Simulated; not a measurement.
BiSb (rocksalt type), DFT, PBE, PAW with the program's default frozen-core files, scalar-relativistic, on 1 thread of Arm Neoverse V1 (shared host).

Command: `dft run input.yaml --threads 1 --pin off --max-ram 3584MiB --backend cpu --events-out ev --progress --plain --runs-dir out`

```yaml
crystal:
  lattice:
    - [0.0, 2.7608927441, 2.7608927441]
    - [2.7608927441, 0.0, 2.7608927441]
    - [2.7608927441, 2.7608927441, 0.0]
  atoms:
    - { symbol: Sb, position: [0.0, 0.0, 0.0] }
    - { symbol: Bi, position: [0.5, 0.5, 0.5] }
kpoints:
  mp_grid: { grid: [13, 13, 13] }
scf:
  occupations: { method: fermi_dirac, width: 0.05 }
hamiltonian:
  xc: pbe
  pseudopotentials: { kind: paw }
output:
  forces: true
  stress: true
  eigenvalues: true
relax:
  f_tol: 0.005
  max_steps: 40
  cell: { p_target: 62.0, stress_tol: 0.031 }
```

Problem. How large is the problem that the program sets up?

Solution. 84 irreducible k-points, 869 plane waves at Γ, 19 bands.

Problem. About how long does it take?

Solution. 18 s of wall time for 21 SCF iterations over 3 geometries. Times on shared machines scatter by tens of per cent.
